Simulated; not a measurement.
## Notes on CaCrSiH

```
H Si Cr Ca
1.0
     3.98161    0.00000    0.00000
    -1.99080    3.44817    0.00000
     0.00000    0.00000    4.63533
H Si Cr Ca
1 1 1 1
Direct
  0.66670 0.33330 0.92500
  0.33330 0.66670 0.43370
  0.66670 0.33330 0.55680
  0.00000 0.00000 0.00000
```

Single point with PBE, no spin polarisation. Cutoff 420 eV, PAW datasets, 7×7×6 Γ-centred k mesh, cold filling (width 0.0188 eV).

Task: Describe some of the short contacts.

Result: H–Cr at 1.71 Å: least valence density 0.59 e/Å³ and ELF 0.32 there. Ca–H at 2.32 Å: least valence density 0.15 e/Å³ and ELF 0.11 there. Both are smooth PAW fields, read partly inside the augmentation spheres.

Task: Where is the largest force?

Result: The largest is on Si2: 0.72 eV/Å, components (0.00, 0.00, 0.72). It makes 76° with the line to a nearest neighbour, Cr3 at 2.37 Å.

Task: What is the formation energy?

Result: 0.08 eV an atom against the elements' usual phases (free molecules for gases, crystals otherwise, with no correction for O₂ or N₂), so at this geometry it isn't bound against them. Relaxing would lower it.

Task: Metal or insulator?

Result: It is a metal, with about 6.3 states/eV a cell as the mean within 0.25 eV of the Fermi level, mostly Cr d (86 %).

Task: Which element gives electrons and which takes them?

Result: Bader charges in e: Ca +1.34, Cr +0.29, Si -1.03, H -0.60. In the mean Ca gives up most and Si takes most.

Task: Is the cell too large or too small?

Result: The pressure is 0.0 GPa (compression positive), so with the atoms held at these fractions the cell is close to zero pressure. The principal stresses -0.5, -0.5, 1.1 GPa differ, so its shape would change too.

Origin: a known structure type with other elements, at an estimated volume, so it need not be a known compound. Caveats: no spin polarisation, so a magnetic state may lie lower.

The run behind this (4 atoms in its input) needed 46 s (wall time) on one thread (processor not recorded). The program was a development build.
